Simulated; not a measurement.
A relaxation computed with an electronic-structure code, from input to last step.

```yaml
crystal:
  lattice:
    - [4.6505721585, 0.0, 0.0]
    - [0.0, 4.6505721585, 0.0]
    - [0.0, 0.0, 7.7556680289]
  atoms:
    - { symbol: Cs, position: [0.0, 0.0, 0.0] }
    - { symbol: Cs, position: [0.5, 0.5, 0.0] }
    - { symbol: H, position: [0.5, 0.0, 0.659] }
    - { symbol: H, position: [0.0, 0.5, 0.341] }
    - { symbol: S, position: [0.5, 0.0, 0.219] }
    - { symbol: S, position: [0.0, 0.5, 0.781] }
basis:
  ecutwfc: 420
kpoints:
  mp_grid: { grid: [4, 4, 2] }
hamiltonian:
  xc: pbesol
scf:
  occupations: { method: gaussian, width: 0.1 }
  lower_state_search: "off"
output:
  forces: true
  stress: true
  eigenvalues: true
relax:
  adjacent_minimum: "off"
  f_tol: 0.04
  max_steps: 70
  cell: { stress_tol: 0.4 }
```

```bash
dft run input.yaml --threads 1 --pin off --max-ram 2560MiB --backend cpu --events-out ev --progress --plain --runs-dir out
```

Method: DFT PBEsol, scalar-relativistic, plane waves, PAW.

Of 28 frames 10 are shown, positions in Å and forces in eV/Å; the SCF threshold varies from step to step. Steps run on the plane waves of an earlier cell, with a Pulay correction in the pressure. The basis is chosen afresh for the last frame, the zero of the energies, and at times for earlier ones too; energy and pressure step there, also at an unchanged geometry. Here that happened at step 25 (-22 meV/atom, 0.6 GPa); the frames before carry an error of that size.

```xyz
6
Lattice="4.6506 0.0000 0.0000 0.0000 4.6506 0.0000 0.0000 0.0000 7.7557" Properties=species:S:1:pos:R:3:forces:R:3 pbc="T T T" step=1 free_energy_over_end_meV_per_atom=1938.67 pressure_GPa=7.89
Cs    0.0000    0.0000    0.0000    0.0000    0.0000    0.0000
Cs    2.3253    2.3253    0.0000    0.0000    0.0000    0.0000
H     2.3253    0.0000    5.1110    0.0000    0.0000    0.0975
H     0.0000    2.3253    2.6447    0.0000    0.0000   -0.0975
S     2.3253    0.0000    1.6985    0.0000    0.0000    2.8054
S     0.0000    2.3253    6.0572    0.0000    0.0000   -2.8054
6
Lattice="4.8901 0.0000 0.0000 0.0000 4.8901 0.0000 0.0000 0.0000 7.4403" Properties=species:S:1:pos:R:3:forces:R:3 pbc="T T T" step=4 free_energy_over_end_meV_per_atom=1457.30 pressure_GPa=-1.14
Cs    0.0000    0.0000    0.0000    0.0000    0.0000    0.0000
Cs    2.4451    2.4451    0.0000    0.0000    0.0000    0.0000
H     2.4451    0.0000    4.7234    0.0000    0.0000   -1.5255
H     0.0000    2.4451    2.7169    0.0000    0.0000    1.5255
S     2.4451    0.0000    2.1943    0.0000    0.0000    1.3405
S     0.0000    2.4451    5.2460    0.0000    0.0000   -1.3405
6
Lattice="5.0395 0.0000 0.0000 0.0000 5.0395 0.0000 0.0000 0.0000 6.5850" Properties=species:S:1:pos:R:3:forces:R:3 pbc="T T T" step=7 free_energy_over_end_meV_per_atom=369.25 pressure_GPa=1.22
Cs    0.0000    0.0000    0.0000    0.0000    0.0000    0.0000
Cs    2.5198    2.5198    0.0000    0.0000    0.0000    0.0000
H     2.5198    0.0000    3.6822    0.0000    0.0000    0.3636
H     0.0000    2.5198    2.9028    0.0000    0.0000   -0.3636
S     2.5198    0.0000    2.3514    0.0000    0.0000   -1.7330
S     0.0000    2.5198    4.2336    0.0000    0.0000    1.7330
6
Lattice="5.6378 0.0000 0.0000 0.0000 5.6378 0.0000 0.0000 0.0000 5.8841" Properties=species:S:1:pos:R:3:forces:R:3 pbc="T T T" step=10 free_energy_over_end_meV_per_atom=124.89 pressure_GPa=1.27
Cs    0.0000    0.0000    0.0000    0.0000    0.0000    0.0000
Cs    2.8189    2.8189    0.0000    0.0000    0.0000    0.0000
H     2.8189    0.0000    3.0865    0.0000    0.0000   -0.2542
H     0.0000    2.8189    2.7976    0.0000    0.0000    0.2542
S     2.8189    0.0000    1.7257    0.0000    0.0000    0.2261
S     0.0000    2.8189    4.1584    0.0000    0.0000   -0.2261
6
Lattice="6.2830 0.0000 0.0000 0.0000 6.2830 0.0000 0.0000 0.0000 5.1606" Properties=species:S:1:pos:R:3:forces:R:3 pbc="T T T" step=13 free_energy_over_end_meV_per_atom=64.75 pressure_GPa=-0.21
Cs    0.0000    0.0000    0.0000    0.0000    0.0000    0.0000
Cs    3.1415    3.1415    0.0000    0.0000    0.0000    0.0000
H     3.1415    0.0000    2.7130    0.0000    0.0000    0.3995
H     0.0000    3.1415    2.4476    0.0000    0.0000   -0.3995
S     3.1415    0.0000    1.3737    0.0000    0.0000   -0.4044
S     0.0000    3.1415    3.7869    0.0000    0.0000    0.4044
6
Lattice="6.2578 0.0000 0.0000 0.0000 6.2578 0.0000 0.0000 0.0000 4.6120" Properties=species:S:1:pos:R:3:forces:R:3 pbc="T T T" step=16 free_energy_over_end_meV_per_atom=50.96 pressure_GPa=0.10
Cs    0.0000    0.0000    0.0000    0.0000    0.0000    0.0000
Cs    3.1289    3.1289    0.0000    0.0000    0.0000    0.0000
H     3.1289    0.0000    2.6726    0.0000    0.0000    0.2274
H     0.0000    3.1289    1.9393    0.0000    0.0000   -0.2274
S     3.1289    0.0000    1.3271    0.0000    0.0000   -0.0575
S     0.0000    3.1289    3.2848    0.0000    0.0000    0.0575
6
Lattice="6.1472 0.0000 0.0000 0.0000 6.1472 0.0000 0.0000 0.0000 4.3676" Properties=species:S:1:pos:R:3:forces:R:3 pbc="T T T" step=19 free_energy_over_end_meV_per_atom=35.54 pressure_GPa=0.08
Cs    0.0000    0.0000    0.0000    0.0000    0.0000    0.0000
Cs    3.0736    3.0736    0.0000    0.0000    0.0000    0.0000
H     3.0736    0.0000    2.8649    0.0000    0.0000    0.1182
H     0.0000    3.0736    1.5027    0.0000    0.0000   -0.1182
S     3.0736    0.0000    1.5177    0.0000    0.0000    0.0145
S     0.0000    3.0736    2.8499    0.0000    0.0000   -0.0145
6
Lattice="6.0670 0.0000 0.0000 0.0000 6.0670 0.0000 0.0000 0.0000 4.2366" Properties=species:S:1:pos:R:3:forces:R:3 pbc="T T T" step=22 free_energy_over_end_meV_per_atom=27.00 pressure_GPa=-0.06
Cs    0.0000    0.0000    0.0000    0.0000    0.0000    0.0000
Cs    3.0335    3.0335    0.0000    0.0000    0.0000    0.0000
H     3.0335    0.0000    3.0875    0.0000    0.0000    0.0387
H     0.0000    3.0335    1.1491    0.0000    0.0000   -0.0387
S     3.0335    0.0000    1.7393    0.0000    0.0000   -0.0055
S     0.0000    3.0335    2.4973    0.0000    0.0000    0.0055
6
Lattice="6.0452 0.0000 0.0000 0.0000 6.0452 0.0000 0.0000 0.0000 4.1759" Properties=species:S:1:pos:R:3:forces:R:3 pbc="T T T" step=25 free_energy_over_end_meV_per_atom=4.43 pressure_GPa=0.64
Cs    0.0000    0.0000    0.0000    0.0000    0.0000    0.0000
Cs    3.0226    3.0226    0.0000    0.0000    0.0000    0.0000
H     3.0226    0.0000    3.1715    0.0000    0.0000   -0.0431
H     0.0000    3.0226    1.0044    0.0000    0.0000    0.0431
S     3.0226    0.0000    1.8226    0.0000    0.0000    0.0472
S     0.0000    3.0226    2.3533    0.0000    0.0000   -0.0472
6
Lattice="6.2170 0.0000 0.0000 0.0000 6.2170 0.0000 0.0000 0.0000 4.1803" Properties=species:S:1:pos:R:3:forces:R:3 pbc="T T T" step=28 free_energy_over_end_meV_per_atom=0.00 pressure_GPa=0.02
Cs    0.0000    0.0000    0.0000    0.0000    0.0000    0.0000
Cs    3.1085    3.1085    0.0000    0.0000    0.0000    0.0000
H     3.1085    0.0000    3.0871    0.0000    0.0000   -0.0012
H     0.0000    3.1085    1.0933    0.0000    0.0000    0.0012
S     3.1085    0.0000    1.7394    0.0000    0.0000   -0.0013
S     0.0000    3.1085    2.4410    0.0000    0.0000    0.0013
```

The start puts this composition into another compound's structure type, which needn't suit it. At the end the space group is P4/nmm (tolerance 0.05 Å).

It took 110 s on 1 thread of Arm Neoverse V1, with other jobs on the host, peak memory 0.39 GiB.

The k mesh is coarse.